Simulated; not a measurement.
Computed with DFT PBE, scalar-relativistic, plane waves, PAW. Settings: cutoff 420 eV, Γ-centred meshes spaced at most about 0.3 Å⁻¹, and about 0.25 Å⁻¹ or finer for metals (2π included), Gaussian smearing. Spin is collinear in cells that carry moments; the others ran without spin or lost their moments.

Each guess is relaxed in cell and atoms at zero pressure, on a coarse mesh first where it starts far from rest and then on a converged one. The steps can't lower the symmetry of the start, but it can rise. Energies are static (0 K, no zero-point motion).

Two unrelaxed guesses for Zr2TiB2:

Guess 1.

Space group I4/mmm (No. 139). a = 3.845 Å, b = 3.845 Å, c = 8.802 Å, α = 90.00°, β = 90.00°, γ = 90.00°
```csv
atom,site,symmetry,x,y,z
Zr,4e,4mm,0.0000,0.0000,0.3673
Ti,2a,4/mmm,0.0000,0.0000,0.0000
B,4d,-4m2,0.5000,0.0000,0.2500
```

Guess 2.

Space group P4/mmm (No. 123). a = 3.244 Å, b = 3.244 Å, c = 6.793 Å, α = 90.00°, β = 90.00°, γ = 90.00°
| atom | site | symmetry | x | y | z |
| --- | --- | --- | --- | --- | --- |
| Zr | 1a | 4/mmm | 0.0000 | 0.0000 | 0.0000 |
| Zr | 1b | 4/mmm | 0.0000 | 0.0000 | 0.5000 |
| Ti | 1d | 4/mmm | 0.5000 | 0.5000 | 0.5000 |
| B | 2h | 4mm | 0.5000 | 0.5000 | 0.1370 |

Task: Where do they end, and which end is lower?

Result: Guess 1 ends lower, by 177 meV/atom. Guess 1: I4/mmm at 13.0 Å³/atom → I4/mmm at 17.2 Å³/atom; Guess 2: P4/mmm at 14.3 Å³/atom → P4/mmm at 16.0 Å³/atom. Counting B atoms around Ti and Zr (those within 1.25 times the shortest such distance or 1.15 times the sum of covalent radii; the shortest distance is added where it is long for a bond; a slash parts the counts of unlike sites), the end of guess 1 has Zr 4, Ti 8 from 3.1 Å and the end of guess 2 has Zr 8/8 from 3.4 Å, Ti 2. The end of guess 2 holds B–B pairs (shortest 1.59 Å); in the end of guess 1 the shortest B–B distance is 3.14 Å. End of guess 1. Conventional cell: a = 4.441 Å, c = 8.721 Å. Zr has 4 B at 2.32 Å, 1 Ti at 2.83 Å, 1 Zr at 3.05 Å, 4 Zr at 3.40 Å and 4 Ti at 3.49 Å; around Ti lie 2 Zr at 2.83 Å, 8 B at 3.11 Å and 8 Zr at 3.49 Å; B has 4 Zr at 2.32 Å and 4 Ti at 3.11 Å. End of guess 2. Conventional cell: a = 3.646 Å, c = 6.003 Å. Zr on its first site has 8 B at 2.70 Å and 2 Zr at 3.00 Å; around Ti lie 2 B at 2.21 Å and 4 Zr at 2.58 Å; B has 1 B at 1.59 Å, 1 Ti at 2.21 Å and 4 Zr at 2.70 Å; 1 more site not described.

Cells without such a test can be saddle points. Shaken at random and relaxed again, the end of guess 2 falls into a cell with space group P2/m (No. 10), 0.87 eV/atom lower, so it is a saddle point or a shallow minimum. Neither end is the lowest form computed: that has space group P-6m2 (No. 187) and lies 0.83 eV/atom below the better end. Even the lowest of the cells shown lies +0.29 eV/atom against the elements. Another magnetic order may lie lower. Some types were kept out of the candidates beforehand, so the set may lack a known form.
